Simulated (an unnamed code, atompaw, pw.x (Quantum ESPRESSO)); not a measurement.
## pw.x on fcc Mg: one setting changed

Potential: PAW, atompaw 4.2.0.5, PBE; core [He] 2s2, reference 2p6 3s1 3p1; waves: 3s (bound): rc 2.00 bohr; 3s channel at 2.3 Ry: rc 2.00 bohr; 2p (bound): rc 1.38 bohr; 3p (bound): rc 2.00 bohr; 3d channel at 0.2 Ry: rc 2.00 bohr; local part: troulliermartins scheme with l = 3 at 0 Ry, radius 1.60 bohr; core correction: smooth core density matched at 1.75 bohr; augmentation: sinc compensation charge, radius 1.70 bohr; PAW radius 2.00 bohr; waves and projectors: custom rrkj gramschmidtortho.

The reference run (k-mesh 13³, cutoffs 85/850 Ry, Fermi–Dirac 0.01 Ry, mixing_beta 0.4, conv_thr 1e-9, no spin) gives 0.02 GPa at 23.198 Å³/atom, where all-electron LAPW gives -0.07 GPa. This run, with its own iteration cap, changes smearing to fermi, a wrong or extreme entry chosen on purpose.

```
&control
  calculation='scf', prefix='x', pseudo_dir='./', outdir='./tmp', tstress=.true., disk_io='none'
/
&system
  ibrav=0, nat=1, ntyp=1, ecutwfc=85, ecutrho=850, nbnd=11,
  occupations='smearing', smearing='fermi', degauss=0.01
/
&electrons
  conv_thr=1e-09, mixing_beta=0.4, electron_maxstep=70
/
ATOMIC_SPECIES
Mg 1.0 Mg.UPF
CELL_PARAMETERS angstrom
  0.00000000 2.26363734 2.26363734
  2.26363734 0.00000000 2.26363734
  2.26363734 2.26363734 0.00000000
ATOMIC_POSITIONS crystal
Mg 0.0000 0.0000 0.0000
K_POINTS automatic
13 13 13 0 0 0
```

```bash
pw.x < Mg.scf.in > Mg.scf.out
```

Task: How does the run end?

Result: It stops with "set_occupations: smearing fermi unknown".

```
Error in routine  set_occupations (1):
      smearing fermi unknown
```

The run took about 0.5 s on one core of a shared host (Intel(R) Xeon(R) Platinum 8488C, 96 threads, 372 GiB, load 64).

Quantum ESPRESSO was version 7.5.
